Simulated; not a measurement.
# AlGa₃N₄ (P-4m2)

The calculation used DFT PBE, scalar-relativistic, plane waves, PAW.

Plane waves to 420 eV, a k mesh through Γ of 8×8×4 on the computed 8-atom cell and Gaussian smearing (0.02 eV); no spin polarisation.

The structure is relaxed at this level of theory with its symmetry kept, and needn't be the ground state of this composition.

Space group P-4m2 (No. 115). a = 3.193 Å, b = 3.193 Å, c = 9.007 Å, α = 90.00°, β = 90.00°, γ = 90.00°
| atom | site | symmetry | x | y | z |
| --- | --- | --- | --- | --- | --- |
| Al | 1b | -4m2 | 0.5000 | 0.5000 | 0.0000 |
| Ga | 2e | 2mm. | 0.0000 | 0.0000 | 0.7545 |
| Ga | 1c | -4m2 | 0.5000 | 0.5000 | 0.5000 |
| N | 2g | 2mm. | 0.5000 | 0.0000 | 0.8830 |
| N | 2g | 2mm. | 0.5000 | 0.0000 | 0.3729 |

Formation energy from the elements' standard states (uncorrected)?

-0.663 eV/atom.

Kohn–Sham band gap?

2.05 eV.

Orbital (Löwdin) character of the top 1 eV of the valence band?

N 2p 88 %, Ga 4p 7 %.

Orbital (Löwdin) character of the lowest 1 eV of the conduction band?

N 2s 37 %, Ga 4s 29 %, N 2p 18 %, Ga 4p 8 %.

Bader charge by site (e)?

Al (1 in the cell) 2.42, Ga (2 in the cell) 1.53, Ga (1 in the cell) 1.54, N (2 in the cell) -1.97, N (2 in the cell) -1.54.

The cell was found from a structure generator's guess, not taken from experiment. Kohn–Sham gaps at this level usually fall short of measured ones. Löwdin shares on free-atom orbitals overweight diffuse shells in the empty bands.

Wall time of the runs with 8 atoms in the input, where recorded: PBE cell relaxation, 10 s; PBE single point, 91 s. They ran on one thread of AMD EPYC 9B45 (Zen 5). Launch command: `dft run input.yaml --threads 1 --pin off --max-ram 2560MiB --backend cpu --events-out ev --progress --plain --runs-dir out`. Each time covers all that its run computed. The hosts were shared, so the times are rough. The program was a development build.
